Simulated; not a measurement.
B₄Sb₃P, ordered on the zincblende lattice (P-43m) with 8 atoms a cell at its r2SCAN geometry, run in a plane-wave code at 2 levels of theory. Values at 0 K without nuclear motion; no magnetic order is allowed, and the phase may be a hypothetical one.

The PBE+SOC input:
```yaml
crystal:
  lattice:
    - [5.0688655092, 0.0, 0.0]
    - [0.0, 5.0688655092, 0.0]
    - [0.0, 0.0, 5.0688655092]
  atoms:
    - { symbol: P, position: [0.0, 0.0, 0.0] }
    - { symbol: B, position: [0.7681435345, 0.7681435345, 0.7681435345] }
    - { symbol: Sb, position: [0.5, 0.5, 0.0] }
    - { symbol: B, position: [0.2318564655, 0.2318564655, 0.7681435345] }
    - { symbol: Sb, position: [0.5, 0.0, 0.5] }
    - { symbol: B, position: [0.2318564655, 0.7681435345, 0.2318564655] }
    - { symbol: Sb, position: [0.0, 0.5, 0.5] }
    - { symbol: B, position: [0.7681435345, 0.2318564655, 0.2318564655] }
kpoints:
  mp_grid: { grid: [6, 6, 6] }
  band_path:
    path:
      - [0.0, 0.0, 0.0]
      - [0.0, 0.5, 0.0]
      - [0.5, 0.5, 0.0]
      - [0.5, 0.5, 0.5]
      - [0.0, 0.0, 0.184896]
    npoints: 1
hamiltonian:
  xc: pbe
scf:
  occupations: { method: fermi_dirac, width: 0.02 }
  n_extra_bands: 12
magnetization:
  noncollinear: true
  spin_orbit: true
output:
  forces: true
  stress: true
  eigenvalues: true
```

Main results, then, where recorded, the levels near the gap in eV from the Fermi energy (columns number the bands from 0), one row a point of the path (Γ, X, M, R, Γ–X (0.37)):
```
Crystal: 8 atoms, lattice volume = 130.236 Å³
Symmetry: 24 space group operations + 24 with time reversal
Magnetic group: BNS 215.71 (UNI 1573)
```
```
Basis set: ecut = 420 eV, 2517 PW (Γ)
k-points: 20 of 216 (time reversal used)
SCF converged after 8 iterations
Free energy (F): -20837.954943 eV
Fermi energy:    10.906744 eV
--- Forces (eV/Å), atoms counted from 1 ---
  atom   1  P       0.00000      0.00000      0.00000
  atom   2  B       0.05018      0.05018      0.05018
  atom   3  Sb      0.00000      0.00000      0.00000
  atom   4  B     -0.05018    -0.05018      0.05018
  atom   5  Sb      0.00000      0.00000      0.00000
  atom   6  B     -0.05018      0.05018    -0.05018
  atom   7  Sb      0.00000      0.00000      0.00000
  atom   8  B       0.05018    -0.05018    -0.05018
--- Stress (GPa, compression-positive) ---
        1.293837       0.000000       0.000000
        0.000000       1.293837       0.000000
        0.000000       0.000000       1.293837
  P = ⅓ Tr σ = 1.2938 GPa (12.938 kbar)
```
```tsv
band_56	band_57	band_58	band_59	band_60	band_61	band_62	band_63	band_64	band_65	band_66	band_67
-0.645	-0.645	-0.364	-0.364	-0.364	-0.364	0.454	0.454	0.455	0.455	0.455	0.455
-3.178	-3.178	-2.568	-2.568	-2.301	-2.301	0.669	0.669	1.123	1.123	2.862	2.862
-2.584	-2.584	-2.060	-2.060	-1.442	-1.442	1.767	1.767	2.190	2.190	3.146	3.146
-1.666	-1.666	-1.416	-1.416	-1.416	-1.416	0.838	0.838	1.843	1.843	1.855	1.855
-1.324	-1.324	-1.016	-1.016	-0.894	-0.894	0.385	0.385	1.076	1.076	1.157	1.157
```

With PBE+SOC the valence top lies at Γ and the conduction bottom at Γ–X (0.37 of the way from Γ), 0.75 eV higher; the smallest vertical gap, at Γ, is 0.82 eV.

Question: In the first input these blocks are replaced (the band path and keys that only write files left aside):
```yaml
kpoints:
  mp_grid: { grid: [4, 4, 4] }
hamiltonian:
  xc: pbe0
scf:
  occupations: { method: fixed }
  n_extra_bands: 6
```
(magnetization left out)
What comes out?

Answer:
```
Basis set: ecut = 420 eV, 2517 PW (Γ)
k-points: 10 of 64 (time reversal used)
hybrid outer 1: dexx = +2.706e-2 eV, tail = 1.09e-4 eV
hybrid outer 2: dexx = +5.407e-6 eV, tail = 3.14e-8 eV, Δε = 1.98e-3 eV, ΔF = 2.29e-3 eV/Å
hybrid SCF converged: 2 outer / 12 inner (+4 warm-up)
Free energy (F): -20842.798790 eV
Fermi energy:    9.860152 eV
--- Forces (eV/Å), atoms counted from 1 ---
  atom   1  P       0.00000      0.00000      0.00000
  atom   2  B     -0.02854    -0.02854    -0.02854
  atom   3  Sb      0.00000      0.00000      0.00000
  atom   4  B       0.02854      0.02854    -0.02854
  atom   5  Sb      0.00000      0.00000      0.00000
  atom   6  B       0.02854    -0.02854      0.02854
  atom   7  Sb      0.00000      0.00000      0.00000
  atom   8  B     -0.02854      0.02854      0.02854
--- Stress (GPa, compression-positive) ---
       -1.593616       0.000000       0.000000
        0.000000      -1.593616       0.000000
        0.000000       0.000000      -1.593616
  P = ⅓ Tr σ = -1.5936 GPa (-15.936 kbar)
```
```tsv
band_28	band_29	band_30	band_31	band_32	band_33
0.000	0.000	0.000	2.020	2.020	2.020
-3.204	-2.258	-2.258	2.325	2.760	4.742
-2.537	-1.838	-1.169	3.530	4.063	4.977
-1.446	-1.185	-1.185	2.550	3.708	3.708
-0.849	-0.639	-0.639	1.979	2.776	2.776
```
With PBE0 the valence top lies at Γ and the conduction bottom at Γ–X (0.37 of the way from Γ), 1.98 eV higher; the smallest vertical gap, at Γ, is 2.02 eV. With the atoms held, the mean pressure is -1.6 GPa (compression positive). (The program warns that its thresholds are loose for a hybrid's stress.)

The hybrids run on coarser meshes, which limits their stresses and small splittings of levels.

Totals of different functionals, or with and without spin-orbit coupling, can't be compared.

Only the levels marked +SOC include spin-orbit coupling.

The meshes of the hybrids are coarse, so their gaps aren't converged to the digits shown.

Time and hardware: 5 timed runs behind this (inputs of 8 atoms) took 7.8 to 86 s of wall time each (median 16 s), on 4 threads of Arm Neoverse V2. For example: PBE band structure, 7.8 s; r2SCAN relaxation, 11 s; PBE relaxation, 16 s; PBE0 single point, 86 s. Launch command: `dft run input.yaml --threads 4 --pin off --max-ram 6451MiB --backend cpu --events-out ev --progress --plain --runs-dir out`. The times give a sense of scale, and aren't a controlled comparison. The hosts were shared, and the program was a development build.
